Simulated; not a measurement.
**Structure relaxation of Na2P**

Theory: DFT PBE, scalar-relativistic, plane waves, PAW. Cutoff 420 eV, Γ-centred k mesh, Gaussian smearing, no spin polarisation in the final step.

The start puts Na2P on the anti-beta-cristobalite structure type (Fd-3m, No. 227), with P in place of Si, Na in place of O, at a guessed volume.

```yaml
crystal:
  lattice:
    - [0.00000, 4.29140, 4.29140]
    - [4.29140, 0.00000, 4.29140]
    - [4.29140, 4.29140, 0.00000]
  atoms:
    - { symbol: Na, position: [0.62500, 0.62500, 0.62500] }
    - { symbol: Na, position: [0.12500, 0.62500, 0.62500] }
    - { symbol: Na, position: [0.62500, 0.62500, 0.12500] }
    - { symbol: Na, position: [0.62500, 0.12500, 0.62500] }
    - { symbol: P, position: [0.50000, 0.50000, 0.50000] }
    - { symbol: P, position: [0.75000, 0.75000, 0.75000] }
```

Cell and atoms relax at zero pressure; the relaxation can't lower the symmetry of the start. After a coarse first stage the cell is made exact in the group found at 0.06 Å.

The zero of energy is the elements' standard structures at the same level; no fitted shifts are applied.

What does it relax into?

It keeps Fd-3m (No. 227). The result has the beta-cristobalite structure. Conventional cell: a = 12.534 Å. Around Na lie 2 P at 2.71 Å; P is coordinated by 4 Na at 2.71 Å.

Space group Fd-3m:1 (No. 227). a = 12.534 Å, b = 12.534 Å, c = 12.534 Å, α = 90.00°, β = 90.00°, γ = 90.00°
| atom | site | symmetry | x | y | z |
| --- | --- | --- | --- | --- | --- |
| Na | 16c | .-3m | 0.1250 | 0.1250 | 0.1250 |
| P | 8a | -43m | 0.5000 | 0.0000 | 0.5000 |

What are its volume, energy, density and gap?

The volume per atom is 82.05 Å³ and the density is 0.52 g/cm³. The energy over the elements is 0.29 eV/atom. The gap on the 6×6×6 mesh is 0 eV (a metal).

The final run used a 6×6×6 mesh on its 6-atom cell and 0.10 eV smearing. For metals, differences of a few meV/atom aren't resolved. A later test with randomly moved atoms came back to it.

Cost: 5 runs of about 7.1 core-minutes in all, on Arm Neoverse V2 (shared hosts).